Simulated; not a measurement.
## C(111) with Li on 25 % of the top atoms and H on the rest: bands and core levels

What would XPS and angle-resolved spectra of C(111) with Li on 25 % of the top atoms and H on the rest look like?

Main program and level: unnamed code; DFT, PBE, plane-wave PAW, scalar-relativistic; PAW set soft_1.

## Step 1: The starting structure

The cell holds 32 atoms: 1 Li, 7 H and 24 C. Cell: a = 5.044 Å, b = 5.044 Å, c = 21.734 Å, α = 90.0°, β = 90.0°, γ = 60.0°. It derives from C. How the cell was made: terminated face; group: Li; share of top atoms: 0.25; rest: H; oxygen in back bonds: 0; lower face: H. Regions: ad, 4 atoms (1 Li and 3 H); L1, 4 atoms (4 C); L2, 4 atoms (4 C); L3, 4 atoms (4 C); mid, 4 atoms (4 C); rest, 12 atoms (8 C and 4 H). Vacuum lies along c.

## Step 2: Relaxing the atoms

The cut or typed positions aren't at rest, and spectra shift with geometry, so the relaxation comes first. 12 atoms are held to stand for the bulk. A dipole correction cancels the field between unlike faces.

input.yaml

```yaml
crystal:
  lattice:
    - [5.044499777, 0.0, 0.0]
    - [2.5222498885, 4.3686649563, 0.0]
    - [0.0, 0.0, 21.7336689229]
  atoms:
    - { symbol: Li, position: [0.0, 0.0, 0.677919084] }
    - { symbol: H, position: [0.5, 0.0, 0.633287871] }
    - { symbol: H, position: [0.0, 0.5, 0.633287871] }
    - { symbol: H, position: [0.5, 0.5, 0.633287871] }
    - { symbol: C, position: [0.0, 0.0, 0.58635608] }
    - { symbol: C, position: [0.5, 0.0, 0.58635608] }
    - { symbol: C, position: [0.0, 0.5, 0.58635608] }
    - { symbol: C, position: [0.5, 0.5, 0.58635608] }
    - { symbol: C, position: [0.833333333, 0.333333333, 0.562666932] }
    - { symbol: C, position: [0.333333333, 0.333333333, 0.562666932] }
    - { symbol: C, position: [0.833333333, 0.833333333, 0.562666932] }
    - { symbol: C, position: [0.333333333, 0.833333333, 0.562666932] }
    - { symbol: C, position: [0.833333333, 0.333333333, 0.491599488] }
    - { symbol: C, position: [0.333333333, 0.333333333, 0.491599488] }
    - { symbol: C, position: [0.833333333, 0.833333333, 0.491599488] }
    - { symbol: C, position: [0.333333333, 0.833333333, 0.491599488] }
    - { symbol: C, position: [0.166666667, 0.166666667, 0.46791034] }
    - { symbol: C, position: [0.666666667, 0.166666667, 0.46791034] }
    - { symbol: C, position: [0.166666667, 0.666666667, 0.46791034] }
    - { symbol: C, position: [0.666666667, 0.666666667, 0.46791034] }
    - { symbol: C, position: [0.166666667, 0.166666667, 0.396842895] }
    - { symbol: C, position: [0.666666667, 0.166666667, 0.396842895] }
    - { symbol: C, position: [0.166666667, 0.666666667, 0.396842895] }
    - { symbol: C, position: [0.666666667, 0.666666667, 0.396842895] }
    - { symbol: C, position: [0.0, 0.0, 0.373153747] }
    - { symbol: C, position: [0.5, 0.0, 0.373153747] }
    - { symbol: C, position: [0.0, 0.5, 0.373153747] }
    - { symbol: C, position: [0.5, 0.5, 0.373153747] }
    - { symbol: H, position: [0.0, 0.0, 0.322080916] }
    - { symbol: H, position: [0.5, 0.0, 0.322080916] }
    - { symbol: H, position: [0.0, 0.5, 0.322080916] }
    - { symbol: H, position: [0.5, 0.5, 0.322080916] }
kpoints:
  mp_grid: { grid: [6, 6, 1] }
scf:
  occupations: { method: fermi_dirac, width: 0.02 }
  n_extra_bands: 23
hamiltonian:
  xc: pbe
  pseudopotentials: { kind: paw, paw: { folder: soft_1 } }
output:
  forces: true
  write_potential: true
  volumetric_format: []
efield:
  axis: 3
  dipole_correction: true
relax:
  f_tol: 0.03
  max_steps: 70
  constraints: [{ sites: [20, 21, 22, 23, 24, 25, 26, 27, 28, 29, 30, 31] }]
```

Started as:

```
$ dft run input.yaml --threads 4 --pin off --max-ram 11264MiB --backend cpu --events-out ev --progress --plain --runs-dir out
```

Numbers of over 12 decimals in the logs are rounded to 6 here.

The program printed:

```text
scf.n_extra_bands = 23 over 53 filled bands (N_el = 106.0): the run solves 76 bands
Engine: dft, aarch64-unknown-linux-gnu
Pseudopotentials: kind: paw
Pseudopotential: Li, paw, valence charge 3, recommended cutoff 420 eV (normal), soft_1/Li.paw
Pseudopotential: H, paw, valence charge 1, recommended cutoff 420 eV (normal), soft_1/H.paw
Pseudopotential: C, paw, valence charge 4, recommended cutoff 420 eV (normal), soft_1/C.paw
Functional definition: PBE
  parameter kappa = 0.804
  parameter beta = 0.066725
  exchange = pbe_x(kappa = kappa, mu = beta*pi^2/3)
  correlation = pbe_c(beta = beta)
Crystal: 32 atoms, lattice volume = 478.961 Å³
Basis set: ecut = 420 eV, 9439 PW (Γ), exchange–correlation on 72×72×300 points (8 copies of the dense FFT grid, shifted against one another)
Bands: 76, of which v1, the nominal top of the filled ones, is band 53 counted from 1 (52 counted from 0)
Symmetry: 6 space group operations
Space group: P3m1 (ITA 156), of the structure as read, at distance tolerance 7.8e-5 Å
k-points: 7 of 36 (time reversal used)
Non-local potential: Li, projectors of the file, l = 0: 3, l = 1: 2, l = 2: 1
Non-local potential: H, projectors of the file, l = 0: 2, l = 1: 1
Non-local potential: C, projectors of the file, l = 0: 2, l = 1: 2, l = 2: 1
PAW form: soft (Blöchl's): semilocal exchange-correlation on the pseudo side does not see the compensation charge
PAW one-centre angular grid: Li, 110 points (default); XC on 96 Gauss nodes
PAW one-centre angular grid: H, 110 points (default); XC on 64 Gauss nodes
PAW one-centre angular grid: C, 110 points (default); XC on 64 Gauss nodes
Initial density: superposition of atomic densities (neutral atoms: chi_scale 0, normalization atom)
Initial wavefunctions: pseudopotential atomic-orbital guess
Functional: x = pbe(κ = 0.804, μ = 0.219515), c = pbe(β = 0.066725)
SCF iter   1: F=—  HF=-6349.554933 eV  |F-HF|=—  |Δ(HF+E_count)|=         —  Δρ=8.87e-2  dr2=4.10e1  ethr=3.10e-3  p=0.000 e·Å  D=5.72e-9 V/Å  ΔV_dip=-0.00 eV  dr2_dipole=2.38e-1  V_vac-E_F(+/−)=7.03/7.03 eV  ⟨swp⟩=10.6  Hψ=3586  notcnv=0  defer=31
efield: sawtooth ramp at fractional position 0.9500 (placed from the atoms, in the widest stretch of the axis that holds none; the zero of the levels goes with the place), width 0.1000; the density the first Hamiltonian is built on has a dipole p = 0.000 e·Å; the dipole correction subtracts the counter field D = 5.72e-9 V/Å, which shifts the + side's vacuum level by -0.00 eV against the − side's; the planar-averaged density in the ramp window peaks in size at 1.3e-5 e/Å³
preconditioner: auto → Resta (q_TF=auto, 2.122 Å⁻¹)  ε∞=2.1  [insulator: Δε(μ)=5.683 eV  Ē_g=16.376 eV  σ=0.020 eV  W_gap=1.00  n_scr=80 (ndim 8)  ℏωp=17.3 eV  f_vac=0.536  D(μ)=0.00/eV (n_scr^D=0)  ε∞_Penn≈2.1  vacuum switching on, ρ_ref=1.9e-2 e/Å³]
SCF iter   2: F=—  HF=-6336.602441 eV  |F-HF|=—  |Δ(HF+E_count)|=    1.30e1  Δρ=4.03e-2  dr2=5.83e0  ethr=3.10e-3  p=0.438 e·Å  D=1.66e-1 V/Å  ΔV_dip=-3.60 eV  dr2_dipole=3.54e-2  V_vac-E_F(+/−)=1.97/5.57 eV  ⟨swp⟩=14.7  Hψ=2718  notcnv=0  defer=126
SCF iter   3: F=—  HF=-6335.030427 eV  |F-HF|=—  |Δ(HF+E_count)|=    1.57e0  Δρ=9.79e-3  dr2=4.60e-1  ethr=3.10e-3  p=0.264 e·Å  D=9.97e-2 V/Å  ΔV_dip=-2.17 eV  dr2_dipole=1.27e-3  V_vac-E_F(+/−)=1.36/3.53 eV  ⟨swp⟩=7.3  Hψ=1150  notcnv=0  defer=125
SCF iter   4: F=—  HF=-6335.005889 eV  |F-HF|=—  |Δ(HF+E_count)|=   2.45e-2  Δρ=3.66e-3  dr2=1.57e-1  ethr=4.34e-4  p=0.166 e·Å  D=6.25e-2 V/Å  ΔV_dip=-1.36 eV  dr2_dipole=6.47e-3  V_vac-E_F(+/−)=2.27/3.63 eV  ⟨swp⟩=7.6  Hψ=921  notcnv=0  defer=124
SCF iter   5: F=—  HF=-6335.034851 eV  |F-HF|=—  |Δ(HF+E_count)|=   2.90e-2  Δρ=3.52e-3  dr2=5.75e-1  ethr=1.48e-4  p=0.232 e·Å  D=8.76e-2 V/Å  ΔV_dip=-1.90 eV  dr2_dipole=2.29e-1  V_vac-E_F(+/−)=1.60/3.51 eV  ⟨swp⟩=7.3  Hψ=1018  notcnv=0  defer=119  recentre
SCF iter   6: F=—  HF=-6334.997174 eV  |F-HF|=—  |Δ(HF+E_count)|=   3.77e-2  Δρ=1.20e-3  dr2=2.63e-2  ethr=1.48e-4  p=0.138 e·Å  D=5.22e-2 V/Å  ΔV_dip=-1.13 eV  dr2_dipole=1.48e-2  V_vac-E_F(+/−)=2.21/3.35 eV  ⟨swp⟩=6.1  Hψ=654  notcnv=0  defer=122
SCF iter   7: F=—  HF=-6334.997971 eV  |F-HF|=—  |Δ(HF+E_count)|=   7.97e-4  Δρ=5.98e-4  dr2=1.06e-2  ethr=2.48e-5  p=0.151 e·Å  D=5.71e-2 V/Å  ΔV_dip=-1.24 eV  dr2_dipole=4.64e-3  V_vac-E_F(+/−)=2.18/3.42 eV  ⟨swp⟩=4.1  Hψ=622  notcnv=0  defer=119
SCF iter   8: F=—  HF=-6334.997748 eV  |F-HF|=—  |Δ(HF+E_count)|=   2.22e-4  Δρ=1.99e-4  dr2=5.01e-4  ethr=1.00e-5  p=0.170 e·Å  D=6.41e-2 V/Å  ΔV_dip=-1.39 eV  dr2_dipole=6.98e-5  V_vac-E_F(+/−)=2.05/3.44 eV  ⟨swp⟩=4.7  Hψ=624  notcnv=0  defer=120
SCF iter   9: F=—  HF=-6334.997867 eV  |F-HF|=—  |Δ(HF+E_count)|=   1.18e-4  Δρ=5.59e-5  dr2=7.86e-5  ethr=4.73e-7  p=0.173 e·Å  D=6.55e-2 V/Å  ΔV_dip=-1.42 eV  dr2_dipole=4.26e-5  V_vac-E_F(+/−)=2.02/3.44 eV  ⟨swp⟩=2.1  Hψ=850  notcnv=0  defer=119
SCF iter  10: F=-6334.997847 eV  HF=-6334.997864 eV  |F-HF|=1.80e-5  |Δ(HF+E_count)|=   2.23e-6  Δρ=2.31e-5  dr2=1.50e-5  ethr=2.12e-8  p=0.173 e·Å  D=6.53e-2 V/Å  ΔV_dip=-1.42 eV  dr2_dipole=6.31e-6  V_vac-E_F(+/−)=2.02/3.44 eV  ⟨swp⟩=13.1  Hψ=4860  notcnv=0
WARN: efield: at this solve's end the planar-averaged density reaches 4.18e-5 e/Å³ inside the ramp window [0.9040, 0.0960] (bound 1e-5 e/Å³); the window's nearer edge stands 4.91 Å from this solve's nearest atom along the axis. Its work functions, free energy, forces, stress, dipole, levels and responses can be off, and this figure does not tell by how much. A short vacuum, a low `basis.ecutwfc` or `basis.ecutrho_ratio` and negative occupations (`scf.occupations.method`) can put density there. See the manual's quickstart, § The vacuum guard
SCF 1 converged in 10 iterations: F = -6334.997847 eV  dr2 = 1.50e-5
  greatest PAW one-centre occupation: 1.000 electrons in one spin orbital (limit 2), on the Li atom at site 0 (counted from 0), in its partial waves of l = 0
relax step   1: F+E_penalty+E_count = -6334.99784650 eV  Δ(F+E_penalty+E_count) = +0.000e0 eV  max|allowed force component| = 4.574e0 eV/Å  Δτ_max = 0.0000 Å  (10 SCF iters, dr2 threshold 2.25e-5 eV, accepted)
Initial density: handed on by an earlier stage of this run
Initial wavefunctions: those handed on with the density
iter 1 solved again at ethr=1.32e-4 eV; its pass at ethr=3.10e-3 eV (dr2=1.40e-1 eV) is discarded
[...]
SCF iter   5: F=-6335.602106 eV  HF=-6335.602106 eV  |F-HF|=2.62e-8  |Δ(HF+E_count)|=   2.61e-7  Δρ=3.16e-6  dr2=3.80e-8  ethr=9.43e-11  p=0.160 e·Å  D=6.05e-2 V/Å  ΔV_dip=-1.32 eV  dr2_dipole=2.16e-13  V_vac-E_F(+/−)=2.03/3.35 eV  ⟨swp⟩=8.1  Hψ=3894  notcnv=0
WARN: efield: at this solve's end the planar-averaged density reaches 4.19e-5 e/Å³ inside the ramp window [0.9040, 0.0960] (bound 1e-5 e/Å³); the window's nearer edge stands 4.83 Å from this solve's nearest atom along the axis. Its work functions, free energy, forces, stress, dipole, levels and responses can be off, and this figure does not tell by how much. A short vacuum, a low `basis.ecutwfc` or `basis.ecutrho_ratio` and negative occupations (`scf.occupations.method`) can put density there. See the manual's quickstart, § The vacuum guard
SCF 5 converged in 5 iterations: F = -6335.602106 eV  dr2 = 3.80e-8
relax step   5: F+E_penalty+E_count = -6335.60210581 eV  Δ(F+E_penalty+E_count) = -1.156e-4 eV  max|allowed force component| = 1.877e-2 eV/Å  Δτ_max = 0.0039 Å  (5 SCF iters, accepted)
NSCF: frozen V_eff on 7 k-points
the search or the solves at the SCF's close seem to have found levels that the self-consistency loop had missed (the run counts 6). By its estimate they hold under 1e-12 electrons; where the run keeps them, the occupations were computed again with them
WARN: The output density's exchange-correlation potential varies sharply where the density is thin. Do not read a vacuum level from v_tot or v_xc, or from such a field of the output density. On a cell that repeats whose density bears no net charge and no dipole along the vacuum's axis use v_es (v_loc + v_h of the components); under efield.dipole_correction with no amplitude use v_es + v_field, which holds any externa [...]
SCF converged after 5 iterations
Free energy (F): -6335.602106 eV
Harris-Foulkes:  -6335.602106 eV  (|F-HF|=2.62e-8)
Internal energy: -6335.602098 eV  (E = F + TS)
E sigma→0 (E₀):  -6335.602102 eV
Entropy (-TS):   -0.000008 eV (-0.000 meV/atom)
Fermi energy:    2.176166 eV
Dipole field:    D = 0.060533 V/Å  (p = 0.160225 e·Å, saw-weighted, corrected)
Work function:   Φ+ = 2.0309 eV   Φ− = 3.3473 eV
Levels:          The Fermi level and band energies are counted from a zero that moves with the ramp; work functions are not
Vacuum region:   at the solve's end the planar-averaged density reaches 4.19e-5 e/Å³ inside the ramp window [0.9040, 0.0960] (bound 1e-5 e/Å³)
--- Per-component energies (eV) ---
  E_band       = -742.593196
  E_kinetic    = 2261.276439
  E_local      = -79197.260295  (includes V_loc(G=0)·N_el)
  E_nonlocal   = 535.670690
  E_hartree    = 38682.295757
  E_xc         = -1213.551996
  E_vxc        = -1502.037322  (∫ρ·V_xc dr)
  E_paw        = -2427.291290  (= ΣΔE_a)
  E_vpaw       = -207.057422  (= ΣTr[D̂ρ^β])
  E_aug_tail   = -0.006709  (compensation charges beyond the density's cutoff)
  E_efield     = 0.004849  (sawtooth field / dipole correction)
  E_vefield    = 2.245207  (∫n·V_field dr)
  E_ewald      = 35023.260457
  E_smearing   = -0.000008  (= −TS)
  E_closure    = 0.000000  (closes the sum)
  Σ components = -6335.602106   (vs F -6335.602106, Δ=0.00e0)
--- Forces (eV/Å), atoms counted from 1 ---
  atom   1  Li     0.00000000     0.00000000    -0.00122207
  atom   2  H      0.00000000     0.00093994    -0.00089088
  atom   3  H      0.00081401    -0.00046997    -0.00089088
  atom   4  H     -0.00081401    -0.00046997    -0.00089088
  atom   5  C      0.00000000     0.00000000    -0.00610774
  atom   6  C      0.00000000     0.00364437     0.00697257
  atom   7  C      0.00315611    -0.00182218     0.00697257
  atom   8  C     -0.00315611    -0.00182218     0.00697257
  atom   9  C      0.00000000     0.00657236     0.00200658
  atom  10  C      0.00000000    -0.00000000     0.00099053
  atom  11  C     -0.00569183    -0.00328618     0.00200658
  atom  12  C      0.00569183    -0.00328618     0.00200658
  atom  13  C     -0.00000000    -0.01026470     0.01340791
  atom  14  C      0.00000000     0.00000000     0.00631547
  atom  15  C      0.00888949     0.00513235     0.01340791
  atom  16  C     -0.00888949     0.00513235     0.01340791
  atom  17  C      0.00163186     0.00094215    -0.01877216
  atom  18  C     -0.00163186     0.00094215    -0.01877216
  atom  19  C     -0.00000000    -0.00188431    -0.01877216
  atom  20  C      0.00000000    -0.00000000    -0.00367179
  atom  21  C      0.01704767     0.00984248    -0.90752951
  atom  22  C     -0.01704767     0.00984248    -0.90752951
  atom  23  C     -0.00000000    -0.01968496    -0.90752951
  atom  24  C     -0.00000000     0.00000000    -0.96120329
  atom  25  C      0.00000000    -0.00000000     0.81165324
  atom  26  C      0.00000000     0.00268860     0.79294701
  atom  27  C      0.00232840    -0.00134430     0.79294701
  atom  28  C     -0.00232840    -0.00134430     0.79294701
  atom  29  H      0.00000000     0.00000000     0.12277054
  atom  30  H      0.00000000    -0.00020547     0.12188683
  atom  31  H     -0.00017794     0.00010274     0.12188683
  atom  32  H      0.00017794     0.00010274     0.12188683
  max |Σ_I F_I| component: 3.90e-4 eV/Å
--- Band table (eV; the first three rows and the last of 7) ---
  k-point 0: bands = [... 49 lower, 0.8953, 1.5074, 1.9025, 1.9025, 2.3341, 4.2292, 4.8230, 5.6928, ... 19 higher]
  k-point 1: bands = [... 49 lower, 0.5833, 1.1741, 1.6263, 1.6425, 2.4505, 4.4302, 4.9703, 5.7664, ... 19 higher]
  k-point 2: bands = [... 49 lower, -0.1544, 0.0375, 0.9863, 1.8159, 2.8243, 4.6891, 5.0436, 5.4108, ... 19 higher]
  k-point 6: bands = [... 49 lower, -0.5947, 0.0979, 0.1417, 2.0009, 3.8490, 4.2222, 4.2293, 6.5372, ... 19 higher]
--- Relaxed structure (5 steps of the walk, 5 accepted, 0 SCFs on fresh bases) ---
  F+E_penalty+E_count = -6335.60210581 eV   max|allowed force component| = 1.877e-2 eV/Å
  atoms:
    - { symbol: Li, position: [2.525028375988275e-18, 0, 0.681878] }
    - { symbol: H, position: [0.500805, -0.00161009, 0.636706] }
    - { symbol: H, position: [-0.00161009, 0.500805, 0.636706] }
    - { symbol: H, position: [0.500805, 0.500805, 0.636706] }
    - { symbol: C, position: [-2.1061756922768393e-19, 0, 0.586026] }
    - { symbol: C, position: [0.500534, -0.00106888, 0.585104] }
    - { symbol: C, position: [-0.00106888, 0.500534, 0.585104] }
    - { symbol: C, position: [0.500534, 0.500534, 0.585104] }
    - { symbol: C, position: [0.834771, 0.330458, 0.563678] }
    - { symbol: C, position: [0.333333, 0.333333, 0.563402] }
    - { symbol: C, position: [0.834771, 0.834771, 0.563678] }
    - { symbol: C, position: [0.330458, 0.834771, 0.563678] }
    - { symbol: C, position: [0.833266, 0.333468, 0.491460] }
    - { symbol: C, position: [0.333333, 0.333333, 0.491641] }
    - { symbol: C, position: [0.833266, 0.833266, 0.491460] }
    - { symbol: C, position: [0.333468, 0.833266, 0.491460] }
    - { symbol: C, position: [0.166595, 0.166595, 0.468118] }
    - { symbol: C, position: [0.666810, 0.166595, 0.468118] }
    - { symbol: C, position: [0.166595, 0.666810, 0.468118] }
    - { symbol: C, position: [0.666667, 0.666667, 0.468040] }
    - { symbol: C, position: [0.166667, 0.166667, 0.396842895] }
    - { symbol: C, position: [0.666667, 0.166667, 0.396842895] }
    - { symbol: C, position: [0.166667, 0.666667, 0.396842895] }
    - { symbol: C, position: [0.666667, 0.666667, 0.396842895] }
    - { symbol: C, position: [0.0, 0.0, 0.373154] }
    - { symbol: C, position: [0.5, 0.0, 0.373154] }
    - { symbol: C, position: [0.0, 0.5, 0.373154] }
    - { symbol: C, position: [0.500000, 0.5, 0.373154] }
    - { symbol: H, position: [0.0, 0.0, 0.322080916] }
    - { symbol: H, position: [0.5, 0.0, 0.322080916] }
    - { symbol: H, position: [0.0, 0.5, 0.322080916] }
    - { symbol: H, position: [0.500000, 0.5, 0.322080916] }
```

The job ended after 35 s (4 threads of Arm Neoverse V1, shared host; peak memory 1.1 GiB).

The steps of the relaxation:

```tsv
step	energy less that of the first step (eV)	largest force component (eV/Å)
1	0.0000	4.5737
2	-0.5140	1.3660
3	-0.6008	0.2212
4	-0.6041	0.0356
5	-0.6043	0.0188
```

The run keeps the 6 symmetry operations that it works with, so distortions that break them were not tested.

The atoms that moved most (Å):

```tsv
atom	dx	dy	dz	length
Li1	0.000	0.000	0.086	0.086
H3	-0.006	0.004	0.074	0.075
H2	0.000	-0.007	0.074	0.075
H4	0.006	0.004	0.074	0.075
C6	0.000	-0.005	-0.027	0.028
C7	-0.004	0.002	-0.027	0.028
C8	0.004	0.002	-0.027	0.028
C11	0.011	0.006	0.022	0.025
```

Final coordinates:

```cif
data_structure
_symmetry_space_group_name_H-M 'P 1'
_symmetry_Int_Tables_number 1
_cell_length_a 5.0445
_cell_length_b 5.0445
_cell_length_c 21.7337
_cell_angle_alpha 90.000
_cell_angle_beta 90.000
_cell_angle_gamma 60.000
_cell_volume 478.96
loop_
_atom_site_label
_atom_site_type_symbol
_atom_site_fract_x
_atom_site_fract_y
_atom_site_fract_z
_atom_site_occupancy
Li1 Li 0.00000 0.00000 0.68188 1
H2 H 0.50081 0.99839 0.63671 1
H3 H 0.99839 0.50081 0.63671 1
H4 H 0.50081 0.50081 0.63671 1
C5 C 0.00000 0.00000 0.58603 1
C6 C 0.50053 0.99893 0.58510 1
C7 C 0.99893 0.50053 0.58510 1
C8 C 0.50053 0.50053 0.58510 1
C9 C 0.83477 0.33046 0.56368 1
C10 C 0.33333 0.33333 0.56340 1
C11 C 0.83477 0.83477 0.56368 1
C12 C 0.33046 0.83477 0.56368 1
C13 C 0.83327 0.33347 0.49146 1
C14 C 0.33333 0.33333 0.49164 1
C15 C 0.83327 0.83327 0.49146 1
C16 C 0.33347 0.83327 0.49146 1
C17 C 0.16660 0.16660 0.46812 1
C18 C 0.66681 0.16660 0.46812 1
C19 C 0.16660 0.66681 0.46812 1
C20 C 0.66667 0.66667 0.46804 1
C21 C 0.16667 0.16667 0.39684 1
C22 C 0.66667 0.16667 0.39684 1
C23 C 0.16667 0.66667 0.39684 1
C24 C 0.66667 0.66667 0.39684 1
C25 C 0.00000 0.00000 0.37315 1
C26 C 0.50000 0.00000 0.37315 1
C27 C 0.00000 0.50000 0.37315 1
C28 C 0.50000 0.50000 0.37315 1
H29 H 0.00000 0.00000 0.32208 1
H30 H 0.50000 0.00000 0.32208 1
H31 H 0.00000 0.50000 0.32208 1
H32 H 0.50000 0.50000 0.32208 1
```

Numbers from this step:

| Item | Value |
| --- | --- |
| free energy | -6335.6021 eV |
| Fermi energy | 2.176 eV |
| symmetry operations | 6 |
| gap on the k-mesh | 0.3332 eV |
| ionisation potential, upper face | 2.206 eV |
| upper vacuum level less the lowest empty level (Kohn–Sham affinity) | 1.873 eV |
| ionisation potential, lower face | 3.523 eV |

The relaxation ends 19 meV an atom lower, with a largest force component of 0.019 eV/Å on the free atoms.

[end of part 1 of 4]

[Logs are printed without paths, hosts, clocks, repeated set-up lines and the standing remarks that a program may print on its own settings, such as how far it seeks lower states.]

[Hosts, paths, dates, database ids (printed as entryN), source tags and the programs' standing remarks are cut or masked in the printed files.]

[Maps of the electrostatic potential energy from the program leave out the sawtooth potential of an applied field or a dipole correction, so their vacuum need not be flat; work functions include it.]
